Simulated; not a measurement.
# How far is this AlGa5As6 from the hull?

These are results of DFT PBE, scalar-relativistic, plane waves, PAW, not measurements. All cells share a 420 eV cutoff and Γ-centred k meshes spaced at most about 0.3 Å⁻¹ (2π included). No spin polarisation.

Energies over the elements count from the elements' standard structures at the same level, with no fitted energy shifts.

Temperature and zero-point effects are left out. The reference form of As is held partly by dispersion forces, which this level lacks.

The competitors are the elements and 6 reference phases of this chemical system (from databases or known types: Al3Ga, AlAs, AlGa3, AlGaAs2, Ga3As, GaAs), relaxed at the same level; other known phases may be missing.

The candidate was reached from: Al and Ga ordered on zinc blende sites.

```cif
data_structure
_symmetry_space_group_name_H-M 'P-4m2'
_symmetry_Int_Tables_number 115
_cell_length_a 4.0615
_cell_length_b 4.0615
_cell_length_c 17.2193
_cell_angle_alpha 90.000
_cell_angle_beta 90.000
_cell_angle_gamma 90.000
_cell_volume 284.04
loop_
_atom_site_label
_atom_site_type_symbol
_atom_site_symmetry_multiplicity
_atom_site_Wyckoff_symbol
_atom_site_fract_x
_atom_site_fract_y
_atom_site_fract_z
_atom_site_occupancy
Al1 Al 1 d 0.00000 0.00000 0.50000 1
Ga1 Ga 2 e 0.00000 0.00000 0.83317 1
Ga2 Ga 1 b 0.50000 0.50000 0.00000 1
Ga3 Ga 2 f 0.50000 0.50000 0.33359 1
As1 As 2 g 0.50000 0.00000 0.91658 1
As2 As 2 g 0.50000 0.00000 0.25020 1
As3 As 2 g 0.00000 0.50000 0.41733 1
```

The lowest competing mixture at this composition:

| phase | space group | source | share of atoms | ΔE_f (eV/atom) |
| --- | --- | --- | --- | --- |
| AlAs | F-43m (No. 216) | COD | 0.1667 | -0.487 |
| GaAs | F-43m (No. 216) | COD | 0.8333 | -0.352 |

**Question.** What are the hull's energy here, the candidate's formation energy and its margin?

**Answer.** The hull lies at -0.375 eV/atom, the weighted sum of the last column. The candidate has -0.374 eV/atom, which is level with it within the noise. The candidate matches no cell in the subsets of the Crystallography Open Database and the Materials Project at hand.
